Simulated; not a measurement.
The guess for RuAuC6N6 was made by a generator: cyanide-bridged rock-salt net of two metals, 0 guest cations a cell (Fm-3m, No. 225). Its size is a rough estimate.

```cif
data_structure
_symmetry_space_group_name_H-M 'P 1'
_symmetry_Int_Tables_number 1
_cell_length_a 7.1729
_cell_length_b 7.1729
_cell_length_c 7.1729
_cell_angle_alpha 60.000
_cell_angle_beta 60.000
_cell_angle_gamma 60.000
_cell_volume 260.96
loop_
_atom_site_label
_atom_site_type_symbol
_atom_site_fract_x
_atom_site_fract_y
_atom_site_fract_z
_atom_site_occupancy
Ru1 Ru 0.50000 0.50000 0.50000 1
C1 C 0.81102 0.18898 0.18898 1
C2 C 0.18898 0.81102 0.18898 1
C3 C 0.18898 0.18898 0.81102 1
C4 C 0.18898 0.81102 0.81102 1
C5 C 0.81102 0.18898 0.81102 1
C6 C 0.81102 0.81102 0.18898 1
Au1 Au 0.00000 0.00000 0.00000 1
N1 N 0.69568 0.30432 0.30432 1
N2 N 0.30432 0.69568 0.30432 1
N3 N 0.30432 0.30432 0.69568 1
N4 N 0.30432 0.69568 0.69568 1
N5 N 0.69568 0.30432 0.69568 1
N6 N 0.69568 0.69568 0.30432 1
```

Theory: DFT PBE, scalar-relativistic, plane waves, PAW. Cutoff 420 eV, Gaussian smearing, Γ-centred meshes. Cell and atoms relax first on a coarse mesh and then on a finer one. In between, the cell is made exact in the group found at 0.06 Å. In metals the finer mesh still leaves noise of several meV/atom or more. The steps can't lower the symmetry of their start. Collinear spin, starting moments Ru 1.0 μB.

A guess keeps its type if space group and coordination stay and the shape of the cell changes little (axis ratios within about 15 %, angles within 6°); the volume may change.

Task: Will the relaxed cell still be of the starting type?

Result: It keeps its type. The symmetry stays Fm-3m (No. 225). The volume per atom grows by 12.9 %, from 18.6 to 21.1 Å³. The shortest distance goes from 1.17 Å (C–N) to 1.16 Å (C–N). Counting neighbours within 15 % of an atom's shortest distance, the start has Au 6, C 1, N 1, Ru 6 and the end Au 6, C 1, N 1, Ru 6.

Energies over the elements count from the elements' standard structures at the same level (N₂ as a molecule), with no fitted energy shifts.

Task: At what energy does it end?

Result: +0.66 eV/atom. The separate elements lie lower, so it is unstable against them.

The last run used collinear spin, a 6×6×6 mesh for its 14-atom cell and Gaussian smearing of 0.10 eV. These runs have no spin–orbit coupling, which can matter for Au. The reference form of C is held partly by dispersion forces, which this level lacks. The magnetic state reached may not be the lowest. A structure relaxed within its symmetry needn't be a true minimum.

Wall-clock times with 14 atoms in the input, where recorded: PBE single point, 15 s; PBE cell relaxation (2 runs), 66 to 72 s each. They ran on one thread of Intel Xeon 6975P-C (Granite Rapids). Launch command: `dft run input.yaml --threads 1 --pin off --max-ram 2560MiB --backend cpu --events-out ev --progress --plain --runs-dir out`. This isn't a like-for-like benchmark. The hosts were shared with other jobs. The program was a development build.
